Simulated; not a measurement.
# Sb, diamond: geometry optimisation

Level of theory: DFT, r2SCAN, plane waves (500 eV) with PAW, scalar-relativistic. The PAW files were generated under PBE, with cores re-solved for the functional.

k-point mesh 8×8×8, Fermi-Dirac smearing 0.1 eV, no spin polarisation. Cell and atoms relax.

Starting structure:

```yaml
crystal:
  lattice:
    - [0.00000, 3.32309, 3.32309]
    - [3.32309, 0.00000, 3.32309]
    - [3.32309, 3.32309, 0.00000]
  atoms:
    - { symbol: Sb, position: [0.12500, 0.12500, 0.12500] }
    - { symbol: Sb, position: [0.87500, 0.87500, 0.87500] }
```

**Question.** What cell does the relaxation end in?

**Answer.** Fd-3m with a = 6.948 Å; 41.93 Å³ per atom against 36.70 at the start (14.3 %).

**Question.** How much energy does the relaxation gain?

**Answer.** 85.7 meV per atom.

Path of the relaxation (the plane waves are chosen anew near the end, which can shift the energy a little):

| step | E − E(final) (meV/atom) | V (Å³/atom) | P (GPa) | max force (eV/Å) |
| --- | --- | --- | --- | --- |
| 0 | 85.72 | 36.697 | 5.84 | 0.000 |
| 1 | 0.75 | 42.329 | -0.31 | 0.000 |
| 2 | 0.37 | 42.003 | -0.06 | 0.000 |
| 3 | 0.35 | 41.931 | 0.00 | 0.000 |
| 4 | 0.00 | 41.931 | 0.01 | 0.000 |

Timing: the r2SCAN relaxation behind this (2 atoms in its input) took 39 s of wall time on one thread of Intel Xeon Platinum 8259CL (Skylake/Cascade Lake). Command: `dft run input.yaml --threads 1 --pin off --max-ram 3584MiB --backend cpu --events-out ev --progress --plain --runs-dir out`. The host was shared, and the program was a development build.
